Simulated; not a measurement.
Input, command and steps of a relaxation.

```yaml
crystal:
  lattice:
    - [3.7365933763, -3.787198777, 0.0]
    - [3.7365933763, 3.787198777, 0.0]
    - [0.0, 0.0, 3.6180582033]
  atoms:
    - { symbol: Rb, position: [0.0, 0.0, 0.0] }
    - { symbol: C, position: [0.75, 0.25, 0.0], spin: 0.84 }
    - { symbol: C, position: [0.25, 0.75, 0.0], spin: 0.84 }
    - { symbol: O, position: [0.226, 0.226, 0.5], spin: 1.46 }
    - { symbol: O, position: [0.774, 0.774, 0.5], spin: 1.46 }
basis:
  ecutwfc: 420
kpoints:
  mp_grid: { grid: [4, 4, 6] }
hamiltonian:
  xc: pbe
scf:
  occupations: { method: gaussian, width: 0.1 }
  lower_state_search: "off"
output:
  forces: true
  stress: true
  eigenvalues: true
  populations: true
magnetization:
  spin_polarized: true
relax:
  adjacent_minimum: "off"
  f_tol: 0.04
  max_steps: 70
  cell: { stress_tol: 0.4 }
```

```bash
dft run input.yaml --threads 1 --pin off --max-ram 2560MiB --backend cpu --events-out ev --progress --plain --runs-dir out
```

These are results of an electronic-structure code, DFT PBE, scalar-relativistic, plane waves, PAW, not measurements.

Of 16 frames 10 are shown, positions in Å and forces in eV/Å; the SCF threshold varies from step to step. Steps run on the plane waves of an earlier cell, with a Pulay correction in the pressure. The basis is chosen afresh for the last frame, the zero of the energies, and at times for earlier ones too; energy and pressure can step there, also at an unchanged geometry. Here that happened at step 16 (2 meV/atom, -0.3 GPa); frames between the last choice of the basis and such a step carry an error that grows, as the cell changes, to that size.

```xyz
5
Lattice="3.7366 -3.7872 0.0000 3.7366 3.7872 0.0000 0.0000 0.0000 3.6181" Properties=species:S:1:pos:R:3:forces:R:3 pbc="T T T" step=1 free_energy_over_end_meV_per_atom=2875.56 pressure_GPa=7.27
Rb    0.0000    0.0000    0.0000    0.0000    0.0000    0.0000
C     3.7366   -1.8936    0.0000    0.0000    4.1634    0.0000
C     3.7366    1.8936    0.0000    0.0000   -4.1634    0.0000
O     1.6889    0.0000    1.8090    0.1727    0.0000    0.0000
O     5.7842    0.0000    1.8090   -0.1727    0.0000    0.0000
5
Lattice="3.5128 -3.6062 0.0000 3.5128 3.6062 0.0000 0.0000 0.0000 3.6298" Properties=species:S:1:pos:R:3:forces:R:3 pbc="T T T" step=3 free_energy_over_end_meV_per_atom=2237.23 pressure_GPa=2.60
Rb    0.0000    0.0000    0.0000    0.0000    0.0000    0.0000
C     3.5128   -1.4360    0.0000    0.0000    3.5761    0.0000
C     3.5128    1.4360    0.0000    0.0000   -3.5761    0.0000
O     1.8000    0.0000    1.8149    1.3859    0.0000    0.0000
O     5.2256    0.0000    1.8149   -1.3859    0.0000    0.0000
5
Lattice="3.4045 -3.5228 0.0000 3.4045 3.5228 0.0000 0.0000 0.0000 3.6234" Properties=species:S:1:pos:R:3:forces:R:3 pbc="T T T" step=4 free_energy_over_end_meV_per_atom=1802.34 pressure_GPa=-2.90
Rb    0.0000    0.0000    0.0000    0.0000    0.0000    0.0000
C     3.4045   -1.2217    0.0000    0.0000    5.6274    0.0000
C     3.4045    1.2217    0.0000    0.0000   -5.6274    0.0000
O     1.9020    0.0000    1.8117    1.7915    0.0000    0.0000
O     4.9070    0.0000    1.8117   -1.7915    0.0000    0.0000
5
Lattice="3.2986 -3.3704 0.0000 3.2986 3.3704 0.0000 0.0000 0.0000 3.5393" Properties=species:S:1:pos:R:3:forces:R:3 pbc="T T T" step=6 free_energy_over_end_meV_per_atom=639.89 pressure_GPa=-4.94
Rb    0.0000    0.0000    0.0000    0.0000    0.0000    0.0000
C     3.2986   -0.8226    0.0000    0.0000    7.1924    0.0000
C     3.2986    0.8226    0.0000    0.0000   -7.1924    0.0000
O     2.0184    0.0000    1.7696    1.9486    0.0000    0.0000
O     4.5789    0.0000    1.7696   -1.9486    0.0000    0.0000
5
Lattice="3.3484 -3.5402 0.0000 3.3484 3.5402 0.0000 0.0000 0.0000 3.4065" Properties=species:S:1:pos:R:3:forces:R:3 pbc="T T T" step=8 free_energy_over_end_meV_per_atom=202.77 pressure_GPa=-3.05
Rb    0.0000    0.0000    0.0000    0.0000    0.0000    0.0000
C     3.3484   -0.7028    0.0000    0.0000    1.6789    0.0000
C     3.3484    0.7028    0.0000    0.0000   -1.6789    0.0000
O     2.1648    0.0000    1.7033    1.2860    0.0000    0.0000
O     4.5320    0.0000    1.7033   -1.2860    0.0000    0.0000
5
Lattice="3.4093 -3.6875 0.0000 3.4093 3.6875 0.0000 0.0000 0.0000 3.2277" Properties=species:S:1:pos:R:3:forces:R:3 pbc="T T T" step=9 free_energy_over_end_meV_per_atom=93.81 pressure_GPa=-0.39
Rb    0.0000    0.0000    0.0000    0.0000    0.0000    0.0000
C     3.4093   -0.6829    0.0000    0.0000   -0.2616    0.0000
C     3.4093    0.6829    0.0000    0.0000    0.2616    0.0000
O     2.3201    0.0000    1.6138   -0.1481    0.0000    0.0000
O     4.4984    0.0000    1.6138    0.1481    0.0000    0.0000
5
Lattice="3.6145 -3.8700 0.0000 3.6145 3.8700 0.0000 0.0000 0.0000 2.8750" Properties=species:S:1:pos:R:3:forces:R:3 pbc="T T T" step=11 free_energy_over_end_meV_per_atom=8.78 pressure_GPa=0.95
Rb    0.0000    0.0000    0.0000    0.0000    0.0000    0.0000
C     3.6145   -0.6747    0.0000    0.0000   -0.6193    0.0000
C     3.6145    0.6747    0.0000    0.0000    0.6193    0.0000
O     2.3760    0.0000    1.4375    0.6527    0.0000    0.0000
O     4.8530    0.0000    1.4375   -0.6527    0.0000    0.0000
5
Lattice="3.6313 -3.8063 0.0000 3.6313 3.8063 0.0000 0.0000 0.0000 2.9285" Properties=species:S:1:pos:R:3:forces:R:3 pbc="T T T" step=13 free_energy_over_end_meV_per_atom=2.93 pressure_GPa=-1.07
Rb    0.0000    0.0000    0.0000    0.0000    0.0000    0.0000
C     3.6313   -0.6957    0.0000    0.0000    1.3198    0.0000
C     3.6313    0.6957    0.0000    0.0000   -1.3198    0.0000
O     2.4571    0.0000    1.4643   -0.1622    0.0000    0.0000
O     4.8054    0.0000    1.4643    0.1622    0.0000    0.0000
5
Lattice="3.6619 -3.8234 0.0000 3.6619 3.8234 0.0000 0.0000 0.0000 2.9052" Properties=species:S:1:pos:R:3:forces:R:3 pbc="T T T" step=14 free_energy_over_end_meV_per_atom=-1.94 pressure_GPa=0.09
Rb    0.0000    0.0000    0.0000    0.0000    0.0000    0.0000
C     3.6619   -0.6800    0.0000    0.0000   -0.1232    0.0000
C     3.6619    0.6800    0.0000    0.0000    0.1232    0.0000
O     2.4711    0.0000    1.4526    0.0170    0.0000    0.0000
O     4.8528    0.0000    1.4526   -0.0170    0.0000    0.0000
5
Lattice="3.6632 -3.8125 0.0000 3.6632 3.8125 0.0000 0.0000 0.0000 2.9083" Properties=species:S:1:pos:R:3:forces:R:3 pbc="T T T" step=16 free_energy_over_end_meV_per_atom=0.00 pressure_GPa=-0.32
Rb    0.0000    0.0000    0.0000    0.0000    0.0000    0.0000
C     3.6632   -0.6814    0.0000    0.0000    0.0176    0.0000
C     3.6632    0.6814    0.0000    0.0000   -0.0176    0.0000
O     2.4737    0.0000    1.4541    0.0043    0.0000    0.0000
O     4.8528    0.0000    1.4541   -0.0043    0.0000    0.0000
```

The start puts this composition into another compound's structure type, which needn't suit it. At the end the space group is Cmmm (tolerance 0.05 Å).

The run took 2.7 min on 1 thread of Oxide Virtual Turin-like Processor (Zen 5) (shared host), peak memory 0.46 GiB.

The k mesh is coarse.